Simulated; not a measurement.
# LaRu2Si2 (I4/mmm): La, Y sharing one sublattice

Aim: share the 5 La sites of a supercell of LaRu2Si2 (I4/mmm) at random among La, Y, relax, and compare with the pure end members.

All numbers below are computed with an electronic-structure code (DFT PBE, scalar-relativistic, plane waves, PAW).

2 further runs of the same task are left out: 2 set aside as unsound or not needed.

### 1 The system as given

The cell holds 25 atoms (La4Ru10Si10Y): a = 8.322 Å, b = 8.322 Å, c = 8.322 Å, α = 106.87°, β = 110.79°, γ = 110.79°.

As a file:

```xyz
25
Lattice="-2.1136 -6.3409 4.9575 -6.3409 2.1136 -4.9575 6.3409 -2.1136 -4.9575" Properties=species:S:1:pos:R:3 pbc="T T T"
La   -4.2486   -4.2018   -0.0073
La   -2.1407   -2.1133   -4.9125
Y    -0.0288   -4.2363   -0.0052
La    2.1257   -2.1302   -4.9729
La    0.0440    0.0150   -0.0071
Ru    2.1113   -4.2187   -2.5039
Ru   -2.0776   -0.0003   -2.5100
Ru    0.0296   -2.1328   -7.4642
Ru    0.0160   -6.3662    2.4810
Ru   -2.0982   -4.2356   -2.4835
Ru   -2.1348   -4.1842    2.4683
Ru   -0.0022   -2.0904   -2.4905
Ru   -4.2061   -2.1213   -2.5004
Ru   -2.1103    0.0250   -7.4768
Ru    0.0039   -6.3360   -2.4740
Si    2.1159   -6.3460   -1.3684
Si   -2.0689   -2.0995   -1.3793
Si   -6.3421   -2.0943   -1.3527
Si    2.0904   -2.0943   -1.3721
Si   -0.0007    0.0014   -6.3597
Si   -4.2219   -4.2320   -3.5889
Si    4.2675   -4.2424   -3.6045
Si    0.0093   -4.2228   -3.5610
Si   -4.2351    0.0101   -3.5651
Si   -0.0050    0.0141   -3.5947
```

The host was relaxed before at PBE: a = 4.239 Å, b = 4.239 Å, c = 9.996 Å, α = 90.00°, β = 90.00°, γ = 90.00° (conventional cell), 17.964 Å³/atom.

Earlier runs gave the end members, each relaxed in this structure and run in this supercell:

| all sites taken by | free energy (eV) | volume (Å³/atom) | gap on the mesh (eV) |
| --- | --- | --- | --- |
| La | -96417.204 | 17.964 | metal |
| Y | -84410.843 | 16.753 | metal |

### 2 4 La, 1 Y, cell and atoms relaxed

File input.yaml:

```yaml
crystal:
  lattice:
    - [-2.1136243214, -6.340872964, 4.957519832]
    - [-6.340872964, 2.1136243214, -4.957519832]
    - [6.340872964, -2.1136243214, -4.957519832]
  atoms:
    - { symbol: La, position: [0.7974028023, 0.6015581726, 0.197324437] }
    - { symbol: La, position: [0.4012383242, 0.798005554, 0.5941454205] }
    - { symbol: "Y", position: [0.6026421073, 0.2036717437, 0.4000143211] }
    - { symbol: La, position: [0.2017839838, 0.401195975, 0.8036906615] }
    - { symbol: La, position: [-0.004213262, -0.004156609, 0.0013801538] }
    - { symbol: Ru, position: [0.4989023586, 0.2523520847, 0.7516136478] }
    - { symbol: Ru, position: [0.0983359105, 0.4497608777, 0.1548806872] }
    - { symbol: Ru, position: [0.3013145242, 0.8509170246, 0.9560289429] }
    - { symbol: Ru, position: [0.9028398318, 0.049462492, 0.3529284823] }
    - { symbol: Ru, position: [0.7004582969, 0.6494163479, 0.552001763] }
    - { symbol: Ru, position: [0.6948892813, 0.1510189363, 0.0459832188] }
    - { symbol: Ru, position: [0.2968100926, 0.3502897118, 0.4488864163] }
    - { symbol: Ru, position: [0.500091952, 0.7505393296, 0.2539108178] }
    - { symbol: Ru, position: [0.0962895699, 0.9525913251, 0.6518710595] }
    - { symbol: Ru, position: [0.899122132, 0.5489215222, 0.8492398784] }
    - { symbol: Si, position: [0.8006229251, 0.238037972, 0.8386025784] }
    - { symbol: Si, position: [0.3958814881, 0.4342142666, 0.2398888393] }
    - { symbol: Si, position: [0.5973164178, 0.8356329337, 0.0345404237] }
    - { symbol: Si, position: [0.1983595377, 0.0396723897, 0.4354578236] }
    - { symbol: Si, position: [-0.0001676888, 0.641419195, 0.6412571234] }
    - { symbol: Si, position: [0.8004278927, 0.9616891757, 0.5626758988] }
    - { symbol: Si, position: [0.4002419395, 0.1604423753, 0.9668696021] }
    - { symbol: Si, position: [0.5989251585, 0.5580577382, 0.7591721888] }
    - { symbol: Si, position: [0.1989435951, 0.7598285148, 0.1582410918] }
    - { symbol: Si, position: [-0.0017616841, 0.3623621037, 0.360984801] }
basis:
  ecutwfc: 420
kpoints:
  mp_grid: { grid: [4, 4, 4] }
hamiltonian:
  xc: pbe
scf:
  occupations: { method: gaussian, width: 0.05 }
output:
  forces: true
  stress: true
  eigenvalues: true
  write_density: true
  write_potential: true
  elf: true
  volumetric_format: npy
relax:
  adjacent_minimum: "off"
  f_tol: 0.03
  max_steps: 45
  cell: { stress_tol: 0.2 }
```

Started as:

```
$ dft run input.yaml --threads 8 --pin off --max-ram 14336MiB --backend cpu --events-out ev --progress --plain --runs-dir out
```

Log, shortened:

```text
Warning: RAYON_NUM_THREADS=8 ignored (pool sized by the plan → 8); use --threads N
[...]
Pseudopotentials: kind: paw
Pseudopotential: La, paw, valence charge 11, recommended cutoff 420 eV (normal), La.paw
Pseudopotential: Y, paw, valence charge 11, recommended cutoff 420 eV (normal), Y.paw
Pseudopotential: Ru, paw, valence charge 16, recommended cutoff 420 eV (normal), Ru.paw
Pseudopotential: Si, paw, valence charge 4, recommended cutoff 420 eV (normal), Si.paw
Functional definition: PBE
[...]
Crystal: 25 atoms, lattice volume = 442.945 Å³
Basis set: ecut = 420 eV, 8609 PW (Γ), exchange–correlation on 120×120×120 points (8 copies of the dense FFT grid, shifted against one another)
[...]
relax step   1: F+E_penalty+E_count = -94015.60322330 eV  Δ(F+E_penalty+E_count) = +0.000e0 eV  max|allowed force component| = 8.974e-1 eV/Å  Δτ_max = 0.0000 Å  P = +0.612 GPa  Ω = 442.945 Å³  (7 SCF iters, dr2 threshold 1.00e-7 eV, accepted)
[...]
relax step   4: F+E_penalty+E_count = -94015.80144595 eV  Δ(F+E_penalty+E_count) = -6.938e-4 eV  max|allowed force component| = 1.440e-2 eV/Å  Δτ_max = 0.0082 Å  P = -0.130 GPa  Ω = 442.922 Å³  energy of the carried Pulay correction = +5.292e-6 eV  (6 SCF iters, dr2 threshold 1.54e-7 eV, accepted)
[...]
relax step   5: F+E_penalty+E_count = -94015.80145318 eV  Δ(F+E_penalty+E_count) = -7.230e-6 eV  max|allowed force component| = 1.441e-2 eV/Å  Δτ_max = 0.0000 Å  P = -0.130 GPa  Ω = 442.922 Å³  stress off target by 1.90e-1 GPa  SCF on the basis re-selected at this cell (its energy is not [...]
```

[end of part 1 of 3]

Wall-clock times, where recorded: PBE single point (2 runs, 25 atoms), 8.4 to 9.9 s each; PBE cell relaxation (3 runs, 5 to 25 atoms), 8.1 s to 4.1 min each. They ran on 8 threads of Arm Neoverse V2. The times give a sense of scale, and aren't a controlled comparison. The machines were shared with other jobs. The program was a development build.
